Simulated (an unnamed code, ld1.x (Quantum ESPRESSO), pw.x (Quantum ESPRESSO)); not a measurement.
# rubidium: does the TM potential hold in the solid?

rubidium (Rb), norm-conserving Troullier–Martins (Kleinman–Bylander form), made with ld1.x (Quantum ESPRESSO) 7.5 (PBE, scalar-relativistic). Core [Kr], reference 5s1 5p0. Waves: 5s (bound): rc 3.60 bohr; 5p (bound, empty): rc 4.20 bohr; 4f channel at 0.45 Ry: rc 4.05 bohr; 4d channel at 0.4 Ry: rc 3.60 bohr. Local part: the d channel. Core correction: Bessel-smoothed model core inside 3.60 bohr.

Atomic tests: cutoffs needed: 6 Ry and 6 Ry (the cutoffs (Ry, on a coarse ladder) from which the occupation-weighted sum of valence levels, in a spherical-Bessel basis at the reference potential, stays within 10 and 1 mRy of its value at 400 Ry); ghost test: ghost states, extra bound levels that the all-electron valence spectrum of the same l lacks: s at -24.3 eV, p at -4.3 eV; a true bound ghost makes a file unfit for plane-wave use (spherical-Bessel basis up to 400 Ry, 20 bohr box); configuration tests: 1 of 2 tests not solved or not reliable.

Crystal test: bcc Rb in pw.x 7.5, no spin, 8³ k-points, Fermi–Dirac smearing 0.01 Ry, cutoffs 50/200 Ry. The reference is all-electron LAPW (unnamed code) with the same functional, mesh and smearing; V0 and B0 come from Birch–Murnaghan fits to the pressures at five volumes. Errors are pseudo minus all-electron; Δ is the rms difference of the E(V) curves that follow from these fits, minima aligned, over ±6 % about the mean V0. Mesh and smearing are coarse, so the numbers serve the comparison and aren't converged zero-temperature values; the lattice is a test structure that the element need not adopt.

All-electron: a0 = 5.681 Å (V0 = 91.67 Å³/atom), B0 = 2.7 GPa.

Task: How far does the potential miss the all-electron equation of state?

Result: mean pressure error (GPa): -0.05. The pressure does not cross zero within the volumes sampled, so no fit is given. This is a poor potential for the solid. The pseudo pressure rises with volume over the whole range, a mechanical instability. Note: ghost states, extra bound levels that the all-electron valence spectrum of the same l lacks: s at -24.3 eV, p at -4.3 eV. A true bound ghost makes a file unfit for plane-wave use. Atomic configuration tests: 1 of 2 tests not solved or not reliable.

```json
{"V (Å³/atom)": "87.211", "P all-electron (GPa)": "0.15", "P pseudo (GPa)": "-0.06"}
{"V (Å³/atom)": "89.506", "P all-electron (GPa)": "0.07", "P pseudo (GPa)": "-0.05"}
{"V (Å³/atom)": "91.801", "P all-electron (GPa)": "-0.00", "P pseudo (GPa)": "-0.05"}
{"V (Å³/atom)": "94.096", "P all-electron (GPa)": "-0.07", "P pseudo (GPa)": "-0.04"}
{"V (Å³/atom)": "96.391", "P all-electron (GPa)": "-0.12", "P pseudo (GPa)": "-0.04"}
```

Task: At the middle volume, how do free energy and pressure move when the wave cutoff is lowered (ecutrho kept at four times it)?

Result:

```csv
cutoff (Ry),shift of F (meV/atom),shift of P (GPa)
22,+16.7,-0.11
30,+1.1,-0.01
40,+0.4,-0.00
```

The run at the middle volume (29 k-points, 9 iterations) took about 15 s on one core of a shared host (Neoverse-V1, 32 threads, 247 GiB, load 12).
